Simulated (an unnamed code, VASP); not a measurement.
This is a calculation of HgS for the unnamed code.

input.yaml

```yaml
crystal:
  lattice:
    - [3.64616565, 0.0, 0.0]
    - [-1.82308283, 3.15767208, 0.0]
    - [0.0, 0.0, 5.86498322]
  atoms:
    - { symbol: Hg, position: [0.33333333, 0.66666667, 0.0] }
    - { symbol: S, position: [0.66666667, 0.33333333, 0.5] }
hamiltonian:
  xc: lda
  pseudopotentials: { kind: paw_fr }
magnetization:
  noncollinear: true
  spin_orbit: true
kpoints:
  mp_grid: { grid: [6, 6, 4] }
  band_path:
    path:
      - [[0.0, 0.0, 0.0], [0.5, 0.0, 0.0], [0.3333333333, 0.3333333333, 0.0], [0.0, 0.0, 0.0], [0.0, 0.0, 0.5], [0.5, 0.0, 0.5], [0.3333333333, 0.3333333333, 0.5], [0.0, 0.0, 0.5]]
      - [[0.5, 0.0, 0.5], [0.5, 0.0, 0.0]]
      - [[0.3333333333, 0.3333333333, 0.0], [0.3333333333, 0.3333333333, 0.5]]
    npoints: 14
scf:
  occupations: { method: fermi_dirac, width: 0.05 }
  n_extra_bands: 6
output:
  forces: true
  stress: true
  eigenvalues: true
  fatbands: true
```

Potentials or basis: unnamed-code PAW.

The run is started by

```bash
$ dft run input.yaml --threads 2 --pin off --max-ram 5632MiB --backend cpu --events-out ev --progress --plain --runs-dir out
```

Task: Translate it to VASP 6.6.1. Potentials there: VASP PAW LDA potentials, release 64 (Hg, S).

Result: As run (the cutoff follows the program's own potentials):

File INCAR:

```
SYSTEM = HgS
  PREC = Accurate
  ENCUT = 520
  EDIFF = 1E-7
  ISMEAR = -1
  SIGMA = 0.05
  LREAL = .FALSE.
  LASPH = .TRUE.
  NELM = 60
  ALGO = Normal
  ISIF = 2
  LWAVE = .FALSE.
  LCHARG = .FALSE.
  LNONCOLLINEAR = .TRUE.
  MAGMOM = 0 0 0 0 0 0
  LORBIT = 11
  LSORBIT = .TRUE.
  GGA_COMPAT = .FALSE.
  GGA = CA
  NBANDS = 30
```

KPOINTS

```
regular mesh
0
G
  6 6 4
  0 0 0
```

File POSCAR:

```
HgS
1.0
    3.6461656500      0.0000000000      0.0000000000
   -1.8230828300      3.1576720800      0.0000000000
    0.0000000000      0.0000000000      5.8649832200
Hg S
1 1
Direct
    0.3333333300      0.6666666700      0.0000000000
    0.6666666700      0.3333333300      0.5000000000
```

Contents of KPOINTS_OPT:

```
path GMKGALHA,LM,KH
15
line-mode
reciprocal
 0.0000000000  0.0000000000  0.0000000000  G
 0.5000000000  0.0000000000  0.0000000000  M

 0.5000000000  0.0000000000  0.0000000000  M
 0.3333333333  0.3333333333  0.0000000000  K

 0.3333333333  0.3333333333  0.0000000000  K
 0.0000000000  0.0000000000  0.0000000000  G

 0.0000000000  0.0000000000  0.0000000000  G
 0.0000000000  0.0000000000  0.5000000000  A

 0.0000000000  0.0000000000  0.5000000000  A
 0.5000000000  0.0000000000  0.5000000000  L

 0.5000000000  0.0000000000  0.5000000000  L
 0.3333333333  0.3333333333  0.5000000000  H

 0.3333333333  0.3333333333  0.5000000000  H
 0.0000000000  0.0000000000  0.5000000000  A

 0.5000000000  0.0000000000  0.5000000000  L
 0.5000000000  0.0000000000  0.0000000000  M

 0.3333333333  0.3333333333  0.0000000000  K
 0.3333333333  0.3333333333  0.5000000000  H
```

Potentials or basis: VASP PAW LDA potentials, release 64 (Hg, S).

Run with:

```bash
$ cat potpaw_LDA.64/Hg/POTCAR potpaw_LDA.64/S/POTCAR > POTCAR
$ mpirun -np 1 vasp_ncl > vasp.out
```

Both were run:

|  | VASP | unnamed code | unnamed code less VASP |
| --- | --- | --- | --- |
| gap on the k mesh at the Fermi level (eV) | none | none | - |
| pressure (GPa) | -9.2 | -9.2 | -0.01 |

A gap of «none» marks a metal or a gap that the smearing closes. The two sets of potentials don't hold the same shells in valence.

Caveats: the PAW data sets come from PBE, with cores solved anew for the run's functional, which leaves a small shift of forces and pressure (unnamed code).

Run times:

|  | unnamed code | VASP |
| --- | --- | --- |
| wall time | 27 s | not given |
| run on | 2 threads | 1 core |
| processor | Arm Neoverse V2 | Intel Xeon Platinum 8488C (Sapphire Rapids) |
| launch command | `dft run input.yaml --threads 2 --pin off --max-ram 5632MiB --backend cpu --events-out ev --progress --plain --runs-dir out` | `mpirun -np 1 vasp_ncl > vasp.out` |

Each time is that of a single run on a host shared with other jobs, which can slow it. A time includes anything else that the run computed. The unnamed code was a development build. These times show the scale of the cost.
